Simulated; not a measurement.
Level of theory: DFT PBE, scalar-relativistic, plane waves, PAW. All cells share a 420 eV cutoff and Γ-centred k meshes spaced at most about 0.3 Å⁻¹ (about 0.25 or finer for metals, 2π included). No spin polarisation.

All energies are static (0 K, no zero-point motion).

Question: Which of these relaxed structures of Si5C is the lowest in energy?
1.

```
Si C
1.0
     0.00000    3.50538    3.50538
     3.50538    0.00000    3.50538
     3.50538    3.50538    0.00000
Si C
5 1
Cartesian
  4.3847 4.3847 2.6260
  4.3847 2.6260 4.3847
  2.6260 4.3847 4.3847
  2.6260 2.6260 2.6260
  5.2581 5.2581 5.2581
  0.0000 0.0000 0.0000
```

2.

```
Si C
1.0
     2.88947    0.00000    0.00000
    -1.44473    2.50235    0.00000
     0.00000    0.00000   10.68086
Si C
5 1
Direct
  0.33333 0.66667 0.61387
  0.33333 0.66667 0.00000
  0.33333 0.66667 0.38613
  0.66667 0.33333 0.81098
  0.66667 0.33333 0.18902
  0.66667 0.33333 0.50000
```

3.

```
Si C
1.0
     3.14731    0.00000    0.00000
    -1.57366    2.72565    0.00000
     0.00000    0.00000   14.26121
Si C
5 1
Direct
  0.33333 0.66667 0.58202
  0.33333 0.66667 0.00000
  0.33333 0.66667 0.41798
  0.66667 0.33333 0.69140
  0.66667 0.33333 0.30860
  0.66667 0.33333 0.00000
```

4.

```
Si C
1.0
     2.75690    0.00000    0.00000
     0.00000    2.75690    0.00000
     0.00000    0.00000    9.98189
Si C
5 1
Cartesian
  1.3784 1.3784 1.1771
  0.0000 0.0000 3.1474
  1.3784 1.3784 4.9909
  0.0000 0.0000 6.8345
  1.3784 1.3784 8.8048
  0.0000 0.0000 0.0000
```

Answer: 3. The next of these, cell 2, lies 69 meV/atom higher. Forms: cell 3 P-6m2; cell 2 P-6m2; cell 4 P4/mmm; cell 1 F-43m. Counting Si atoms around C (those within 1.25 times the shortest such distance or 1.15 times the sum of covalent radii, 1.27 where that leaves under three; the shortest distance is added where it exceeds 1.18 times the sum of covalent radii): cell 3 has C 3; cell 2 has C 6; cell 4 has C 8 from 2.3 Å; cell 1 has C 16 from 2.9 Å. Cell 3 holds Si–Si nets (shortest 2.34 Å); cell 2 holds Si–Si pairs (shortest 2.43 Å); cell 4 holds Si–Si pairs (shortest 2.35 Å); cell 1 holds Si–Si bonds in all directions (shortest 2.47 Å). All come from invented guesses. The lowest form computed isn't among them: it has space group P2_1 (No. 4), 15.2 Å³/atom and lies 159 meV/atom below the best shown. Even the lowest of the cells shown lies +0.57 eV/atom against the elements.

No dispersion correction is applied, so the spacing and binding between layers, chains or molecules are poorly described (P-6m2 at 20.4 Å³/atom), and this can change margins and order among such cells. C stands nearly free of neighbours here, and without spin polarisation the energy of such atoms comes out too high. Cells relaxed within their symmetry can be saddle points. Some candidate types were left out of the draw beforehand, so a known form may be missing.
